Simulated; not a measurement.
A free-standing 2H monolayer of SrBr₂, relaxed with r2SCAN. The sheet's in-plane cell has a = 4.345 Å, b = 4.345 Å (γ = 120.0°), and its outermost atoms lie 3.60 Å apart along the normal. Sr is surrounded by 6 Br at 3.09 Å; Br is surrounded by 3 Sr at 3.09 Å.

4 runs of the program on this cell differ in the functional (and in the settings that go with it). Levels are in eV from each run's valence top; v1 is the last filled band, c1 the first empty one.

Run A, mean stress -1.4 N/m (compression positive):

| point | v5 | v3 | v1 | c1 | c2 | c3 |
| --- | --- | --- | --- | --- | --- | --- |
| Γ | -0.55 | -0.30 | -0.05 | 4.15 | 5.63 | 6.13 |
| M | -1.27 | -0.69 | -0.03 | 4.21 | 6.39 | 7.10 |
| K | -1.33 | -1.12 | -0.05 | 4.64 | 6.28 | 7.38 |
| K–Γ (0.59) | -1.15 | -0.57 | 0.00 | 4.55 | 5.83 | 6.11 |

Run B, mean stress +0.1 N/m (compression positive):

| point | v5 | v3 | v1 | c1 | c2 | c3 |
| --- | --- | --- | --- | --- | --- | --- |
| Γ | -0.57 | -0.31 | -0.04 | 6.29 | 7.88 | 8.27 |
| M | -1.38 | -0.72 | -0.03 | 6.32 | 8.61 | 9.37 |
| K | -1.39 | -1.18 | -0.05 | 6.78 | 8.55 | 9.76 |
| K–Γ (0.59) | -1.19 | -0.60 | 0.00 | 6.68 | 8.05 | 8.28 |

Run C, mean stress 0.0 N/m (compression positive):

| point | v5 | v3 | v1 | c1 | c2 | c3 |
| --- | --- | --- | --- | --- | --- | --- |
| Γ | -0.56 | -0.32 | -0.04 | 5.04 | 6.40 | 6.83 |
| M | -1.27 | -0.70 | -0.03 | 4.86 | 7.23 | 7.99 |
| K | -1.32 | -1.12 | -0.05 | 5.27 | 7.06 | 8.23 |
| K–Γ (0.59) | -1.13 | -0.59 | 0.00 | 5.21 | 6.79 | 6.96 |

Run D, mean stress -0.1 N/m (compression positive):

| point | v5 | v3 | v1 | c1 | c2 | c3 |
| --- | --- | --- | --- | --- | --- | --- |
| Γ | -0.57 | -0.31 | -0.04 | 6.60 | 8.24 | 8.72 |
| M | -1.39 | -0.73 | -0.03 | 6.55 | 9.01 | 9.85 |
| K | -1.40 | -1.20 | -0.05 | 7.00 | 8.92 | 10.22 |
| K–Γ (0.59) | -1.19 | -0.61 | 0.00 | 6.91 | 8.49 | 8.71 |

Question: Match the runs to LDA, r2SCAN, PBE0, r2SCAN0.

Answer: A is LDA, B is PBE0, C is r2SCAN, D is r2SCAN0. In order of the gap: LDA 4.15, r2SCAN 4.86, PBE0 6.29, r2SCAN0 6.55 eV.

No spin polarisation. The prototype was imposed, so other structures may be more stable.

The runs are scalar-relativistic, without spin-orbit coupling.

The program warns that its thresholds are loose for a hybrid's stress.

Where an edge lies off the special points, it is a point of the mesh or the k point where a search put PBE's edge or least direct gap, reused for the other functionals, whose own edges may lie a little apart.

The meshes of the hybrids are coarse, so their gaps aren't converged to the digits shown.

Wall times with 3 atoms in the input: LDA single point, 12 s on 2 threads; PBE band structure, 13 s on 2 threads; PBE relaxation, 16 s on one NVIDIA H100 GPU, with 2 threads; r2SCAN relaxation, 18 s on one NVIDIA H100 GPU, with 2 threads; r2SCAN single point, 21 s on 2 threads; PBE0 single point, 34 s on one NVIDIA H100 GPU, with 2 threads; r2SCAN0 single point, 52 s on one NVIDIA H100 GPU, with 2 threads. They ran on 2 threads of AMD EPYC 7R13 (Zen 3), plus one NVIDIA H100 GPU for 4 of the runs. The times give a sense of scale, and aren't a controlled comparison. The hosts were shared, and the program was a development build.
